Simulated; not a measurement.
**LiTaO3: the band gap up the ladder of functionals**

One table from this session's results is given with a row withheld; the runs are named, their logs left out.

Program: an electronic-structure code. PAW datasets, plane waves. All values are calculated for a non-magnetic cell, which may be hypothetical.

### Starting point

The cell was relaxed beforehand with r2SCAN.

The symmetry is R3c (No. 161, trigonal); a = 5.137 Å, c = 13.800 Å in the conventional setting, 10.51 Å³ an atom. Li has 6 O at 2.04–2.28 Å; Ta has 6 O at 1.91–2.07 Å; O has 2 Ta at 1.91–2.07 Å and 2 Li at 2.04–2.28 Å.

As a file:

```cif
data_structure
_symmetry_space_group_name_H-M 'R3c:H'
_symmetry_Int_Tables_number 161
_cell_length_a 5.1365
_cell_length_b 5.1365
_cell_length_c 13.8002
_cell_angle_alpha 90.000
_cell_angle_beta 90.000
_cell_angle_gamma 120.000
_cell_volume 315.32
loop_
_atom_site_label
_atom_site_type_symbol
_atom_site_symmetry_multiplicity
_atom_site_Wyckoff_symbol
_atom_site_fract_x
_atom_site_fract_y
_atom_site_fract_z
_atom_site_occupancy
Li1 Li 6 a 0.00000 0.00000 0.22048 1
Ta1 Ta 6 a 0.33333 0.66667 0.17020 1
O1 O 18 b 0.03682 0.71381 0.10133 1
```

The first run:

The input, input.yaml:

```yaml
crystal:
  lattice:
    - [2.5682678644, 1.4827901429, 4.6000710341]
    - [-2.5682678644, 1.4827901429, 4.6000710341]
    - [0.0, -2.9655802856, 4.6000710342]
  atoms:
    - { symbol: Li, position: [0.7795157866, 0.7795157866, 0.7795157866] }
    - { symbol: Li, position: [0.2795157866, 0.2795157866, 0.2795157866] }
    - { symbol: Ta, position: [0.4964691507, 0.4964691507, 0.4964691507] }
    - { symbol: Ta, position: [0.9964691507, 0.9964691507, -0.0035308493] }
    - { symbol: O, position: [0.6124853147, 0.221673761, 0.8618559869] }
    - { symbol: O, position: [0.8618559869, 0.6124853147, 0.221673761] }
    - { symbol: O, position: [0.1124853147, 0.3618559869, 0.721673761] }
    - { symbol: O, position: [0.221673761, 0.8618559869, 0.6124853147] }
    - { symbol: O, position: [0.721673761, 0.1124853147, 0.3618559869] }
    - { symbol: O, position: [0.3618559869, 0.721673761, 0.1124853147] }
kpoints:
  mp_grid: { grid: [6, 6, 6] }
  band_path:
    path:
      - [[0.0, 0.0, 0.0], [-0.5, -0.5, -0.5], [-0.5, -0.2359356869816, -0.7640643130184]]
      - [[-0.2359356869816, 0.2359356869816, -0.5], [1.745310297461e-16, 1.038520368247e-16, -0.5], [0.0, 0.0, 0.0], [8.870571610733e-17, 0.3679678434908, -0.3679678434908]]
      - [[-0.3679678434908, 1.288673650054e-16, -0.6320321565092], [-0.5, 4.817127149988e-17, -0.5], [0.0, 0.0, 0.0]]
    npoints: 10
hamiltonian:
  xc: pbe
scf:
  occupations: { method: fermi_dirac, width: 0.02 }
  n_extra_bands: 6
output:
  forces: true
  stress: true
  eigenvalues: true
```

On the command line:

```
> dft run input.yaml --threads 2 --pin off --max-ram 20275MiB --backend cpu --events-out ev --progress --plain --runs-dir out
```

Among the steps run: Band structure with PBE; r2SCAN; Single point with HSE06; PBE+SOC at the same geometry; PBE0 at the same geometry.

One of the session's tables, all rows but one given; the rest of the session is left out.

| level | gap (eV) |
| --- | --- |
| PBE | 3.92 |
| r2SCAN | 4.35 |
| HSE06 | 5.42 |
| PBE+SOC | 3.80 |
| PBE0 | ? |

Estimate the missing values for PBE0.

**Answer.** gap (eV): 6.18. In the column «gap (eV)» it is the highest.

Meshes: PBE 6×6×6, r2SCAN 6×6×6, HSE06 4×4×4, PBE+SOC 6×6×6, PBE0 4×4×4

PBE reaches 72 % of the HSE06 value, and r2SCAN 80 %. PBE0 lies 0.76 eV above HSE06, which differs from it by screening the long-range exchange.

Limits of these values: Warnings in the runs' records: stress scf threshold loose, stress exchange threshold loose.

Cost: 5 timed runs behind this (inputs of 10 atoms) took 10 s to 1.7 min of wall time each (median 33 s), on 2 threads of AMD EPYC 7R13 (Zen 3), plus one NVIDIA H100 GPU for 3 of the runs. For example: PBE band structure, 10 s on 2 threads; r2SCAN single point, 11 s on 2 threads; PBE0 single point, 89 s on one NVIDIA H100 GPU, with 2 threads; HSE06 single point, 1.7 min on one NVIDIA H100 GPU, with 2 threads. Each time covers all that its run computed. The hosts were shared, and the program was a development build.
